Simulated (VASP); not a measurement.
Runs of VASP 6.6.1 on TiP. Symmetry: F-43m, No. 216, cubic system. Conventional cell: a = 5.551 Å, b = 5.551 Å, c = 5.551 Å, α = 90.00°, β = 90.00°, γ = 90.00°. Ti (site symmetry -43m) is surrounded by 4 P at 2.40 Å. P (site symmetry -43m) has 4 Ti at 2.40 Å as nearest neighbours. The cell was built by a generator and needn't be a form met in nature.

```tsv
task	level	potentials or basis	cell	k mesh	cutoff (eV)	smearing	grid for exact exchange (PRECFOCK)	exchange at q = 0	mesh quality	gap on the mesh (eV)	pressure (GPa)	relaxed volume (Å³/atom)
single point	PBE0	VASP PAW PBE potentials, release 54 (Ti, P)	as given	4 × 4 × 4	500	fermi-dirac 0.1 eV	Normal	truncated	coarse	none	-2.7	-
relaxation of cell and atoms	PBEsol	VASP PAW PBE potentials, release 64 (Ti_sv, P)	relaxed	8 × 8 × 8	600	gaussian 0.05 eV	-	-	not flagged	none	0.0	(a)
relaxation of cell and atoms	PBE	VASP PAW PBE potentials, release 64 (Ti_sv, P)	relaxed	8 × 8 × 8	600	gaussian 0.05 eV	-	-	not flagged	none	0.0	21.38
single point	PBE	VASP PAW PBE potentials, release 64 (Ti_sv, P)	as given	8 × 8 × 8	520	fermi-dirac 0.05 eV	-	-	not flagged	none	0.1	-
```

Alike in all rows: no spin polarisation.

Q: Fill in the values left out.

A: (a) 20.69.

Caveats: some runs use coarse meshes; the PAW data sets were made with another functional, which shifts forces and pressure a little (some runs).

A k mesh can miss the band edges.

A gap of «none» marks a metal or a gap under the smearing width.

Not every run made on this cell is shown here.

Wall times with 2 atoms in the input: PBE single point, 36 s; PBE cell relaxation, 43 s; PBEsol cell relaxation, 54 s; PBE0 single point, 8 min. They ran on one MPI rank of Intel Xeon Platinum 8175M (Skylake/Cascade Lake). Launch command: `mpirun -np 1 vasp_std > vasp.out`. This isn't a like-for-like benchmark. The hosts were shared with other jobs.
